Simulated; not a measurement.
An input:

```yaml
crystal:
  lattice:
    - [0.0, 3.0338866982, 3.0338866982]
    - [3.0338866982, 0.0, 3.0338866982]
    - [3.0338866982, 3.0338866982, 0.0]
  atoms:
    - { symbol: As, position: [0.125, 0.125, 0.125] }
    - { symbol: As, position: [0.875, 0.875, 0.875] }
hamiltonian:
  xc: r2scan
  pseudopotentials:
    kind: paw
    paw:
      As: "pseudopotentials/As.paw"
basis:
  ecutwfc: 500
  fft_grid_basis: typed
kpoints:
  mp_grid: { grid: [15, 15, 15], shift: [0, 0, 0] }
magnetization:
  spin_polarized: false
scf:
  occupations: { method: fermi_dirac, width: 0.1 }
output:
  write_density: true
  write_potential: true
  elf: true
  volumetric_format: npy
```

Terminal output

```
Engine: dft, x86_64-unknown-linux-gnu
Pseudopotentials: kind: paw
Pseudopotential: As, paw, valence charge 15, recommended cutoff 500 eV (meta_gga) 
Functional definition: r2SCAN
  parameter k0 = 0.174
  parameter k1 = 0.065
  parameter a1 = 4.9479
  exchange = r2scan_x(k0 = k0, k1 = k1, a1 = a1)
  correlation = r2scan_c
Crystal: 2 atoms, lattice volume = 55.851 Å³
Basis set: ecut = 500 eV, 1411 PW (Γ), exchange–correlation on 128×128×128 points (64 copies of the dense FFT grid, shifted against one another)
Bands: 19, of which v1, the nominal top of the filled ones, is band 15 counted from 1 (14 counted from 0)
Symmetry: 48 space group operations
Space group: Fd-3m (ITA 227), of the structure as read, at distance tolerance 3.8e-5 Å
k-points: 120 of 3375
Non-local potential: As, projectors of the file, l = 0: 2, l = 1: 2, l = 2: 3, l = 3: 1
PAW form: soft (Blöchl's): semilocal exchange-correlation on the pseudo side does not see the compensation charge
PAW frozen core: As, regenerated for the run's functional (the file was generated under x = pbe(κ = 0.804, μ = 0.2195149727645171), c = pbe(β = 0.06672455060314922))
PAW one-centre angular grid: As, 590 points (default); XC on 160 Gauss nodes
Initial density: superposition of atomic densities (neutral atoms: chi_scale 0, normalization atom), corrected by the library's trained network
Initial wavefunctions: pseudopotential atomic-orbital guess
Functional: x = r2scan, c = r2scan; τ floored in thin density (d = 2e-4 eV/Å³)
SCF iter   1: F=—  HF=-9728.336172 eV  |F-HF|=—  |Δ(HF+E_count)|=         —  Δρ=2.00e-3  dr2=1.83e-3  dr2_τ=7.12e-4  ethr=1.77e-3  ⟨swp⟩=5.3  Hψ=10658  notcnv=0
SCF iter   2: F=—  HF=-9728.335095 eV  |F-HF|=—  |Δ(HF+E_count)|=   1.08e-3  Δρ=1.04e-3  dr2=5.65e-4  dr2_τ=8.62e-6  ethr=6.11e-6  ⟨swp⟩=2.0  Hψ=5520  notcnv=0
SCF iter   3: F=—  HF=-9728.335227 eV  |F-HF|=—  |Δ(HF+E_count)|=   1.32e-4  Δρ=2.94e-4  dr2=7.13e-5  dr2_τ=6.45e-7  ethr=1.88e-6  ⟨swp⟩=1.8  Hψ=2654  notcnv=0
SCF iter   4: F=—  HF=-9728.335237 eV  |F-HF|=—  |Δ(HF+E_count)|=   1.08e-5  Δρ=4.11e-5  dr2=1.00e-6  dr2_τ=1.46e-8  ethr=2.38e-7  ⟨swp⟩=3.0  Hψ=4306  notcnv=0
iter 5 did not close the SCF: its close was put off for the readings that it lacked (scf_convergence_deferred on its scf_iter line)
SCF iter   5: F=-9728.335238 eV  HF=-9728.335238 eV  |F-HF|=5.11e-9  |Δ(HF+E_count)|=   1.06e-6  Δρ=2.57e-6  dr2=2.52e-9  dr2_τ=1.24e-10  ethr=3.35e-9  ⟨swp⟩=2.0  Hψ=2903  notcnv=0
SCF iter   6: F=-9728.335238 eV  HF=-9728.335238 eV  |F-HF|=2.24e-10  |Δ(HF+E_count)|=   5.38e-9  Δρ=5.20e-7  dr2=1.16e-10  dr2_τ=3.16e-12  ethr=8.40e-12  ⟨swp⟩=1.0  Hψ=5707  notcnv=0
SCF 1 converged in 6 iterations: F = -9728.335238 eV  dr2 = 1.16e-10
SCF converged after 6 iterations
Free energy (F): -9728.335238 eV
Harris-Foulkes:  -9728.335238 eV  (|F-HF|=2.24e-10)
Internal energy: -9728.302320 eV  (E = F + TS)
E sigma→0 (E₀):  -9728.318779 eV
Entropy (-TS):   -0.032918 eV (-16.459 meV/atom)
Fermi energy:    7.141494 eV
--- Per-component energies (eV) ---
  E_band       = -588.457690
  E_kinetic    = 202.626181
  E_local      = -4005.228968  (includes V_loc(G=0)·N_el)
  E_nonlocal   = -1341.298597
  E_hartree    = 2134.628441
  E_xc         = -146.955335
  E_vxc        = -167.449723  (∫ρ·V_xc dr)
  E_paw        = -3692.849433  (= ΣΔE_a)
  E_vpaw       = 444.373432  (= ΣTr[D̂ρ^β])
  E_aug_tail   = -0.000012  (compensation charges beyond the density's cutoff)
  E_vtau       = 9.263634  (kinetic-family band-sum trace: ∫τ·v_τ [+ j·A + Jᵃ·Aᵃ] dr)
  E_ewald      = -2876.309782
  E_core_change = -2.914816  (= ΣΔE_core)
  E_smearing   = -0.032918  (= −TS)
  E_closure    = 0.000000  (closes the sum)
  Σ components = -9728.335238   (vs F -9728.335238, Δ=0.00e0)
--- Band table (eV; the first three rows and the last of 120) ---
  k-point 0: bands = ["-29.8322", "-29.8322", "-29.8322", "-29.8162", "-29.8162", "-29.7615", "-29.7615", "-29.7581", "-29.7581", "-29.7581", "-7.4177", "1.0784", "4.7503", "4.7503", "4.7503", "7.6958", "7.6958", "7.6958", "12.3976"]
  k-point 1: bands = ["-29.8327", "-29.8327", "-29.8319", "-29.8154", "-29.8154", "-29.7630", "-29.7630", "-29.7584", "-29.7568", "-29.7568", "-7.3760", "0.8572", "4.6847", "4.6847", "4.8044", "7.7915", "7.7915", "7.7995", "12.6003"]
  k-point 2: bands = ["-29.8341", "-29.8341", "-29.8311", "-29.8136", "-29.8136", "-29.7654", "-29.7654", "-29.7592", "-29.7548", "-29.7548", "-7.2526", "0.2990", "4.5185", "4.5185", "4.8595", "8.0377", "8.0377", "8.1569", "13.1295"]
  k-point 119: bands = ["-29.8455", "-29.8445", "-29.8048", "-29.7987", "-29.7913", "-29.7876", "-29.7848", "-29.7798", "-29.7437", "-29.7427", "-4.6834", "-4.2266", "2.0897", "2.3913", "7.8507", "8.4994", "10.3005", "10.4488", "14.3389"]
```

Launched by

```sh
dft run input.yaml --threads 1 --pin off --max-ram 3584MiB --backend cpu --events-out ev --progress --plain --runs-dir out
```

On 1 thread of Intel(R) Xeon(R) Platinum 8259CL CPU @ 2.50GHz (Skylake/Cascade Lake) (shared host) this took about 23 s of wall time and 21 s of CPU time.
